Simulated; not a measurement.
Computed with an electronic-structure code, DFT PBE, scalar-relativistic, plane waves, PAW. Settings: cutoff 420 eV, Γ-centred meshes spaced at most about 0.3 Å⁻¹, and about 0.25 Å⁻¹ or finer for metals (2π included), Gaussian smearing. No spin polarisation.

These are static total energies at zero pressure.

**Question.** Order these relaxed structures of TiSb2Se2 by energy, lowest first, with the energy over the lowest of them.
A. Space group P6/mmm (No. 191), hexagonal, a = 5.153 Å, c = 8.183 Å. Around Ti lie 2 Se at 2.38 Å and 6 Sb at 2.97 Å; around Sb lie 3 Sb at 2.97 Å, 3 Ti at 2.97 Å and 6 Se at 3.81 Å; Se is surrounded by 1 Ti at 2.38 Å, 1 Se at 3.42 Å and 6 Sb at 3.81 Å.
B. Space group P4/mmm (No. 123), tetragonal, a = 5.271 Å, c = 8.397 Å. Ti is surrounded by 2 Se at 2.39 Å and 4 Sb at 2.64 Å; Sb is surrounded by 2 Ti at 2.64 Å; Se has 1 Ti at 2.39 Å.

**Answer.** A (0 meV/atom), B (19 meV/atom). Counting Sb or Se atoms around Ti (for each partner element, those within 1.25 times its shortest distance or 1.15 times the sum of covalent radii, where it is the nearest in units of that sum or under 1.3; a plus sign parts groups by distance over the sum of covalent radii): A has Ti 2+6; B has Ti 6. A holds Sb–Sb nets (shortest 2.97 Å); in B the shortest Sb–Sb distance is 3.73 Å. Both come from invented guesses. The lowest form computed isn't among them: it has space group P-3m1 (No. 164), 26.9 Å³/atom and lies 0.72 eV/atom below the best shown. Even the lowest of the cells shown lies +0.13 eV/atom against the elements.

For metals, differences of a few meV/atom aren't resolved. No dispersion correction is applied, so the spacing and binding between layers, chains or molecules are poorly described (P6/mmm, P4/mmm), and this can change margins and order among such cells. These runs have no spin–orbit coupling, which can matter for Sb. Cells relaxed within their symmetry can be saddle points. Some types were kept out of the candidates beforehand, so the set may lack a known form.
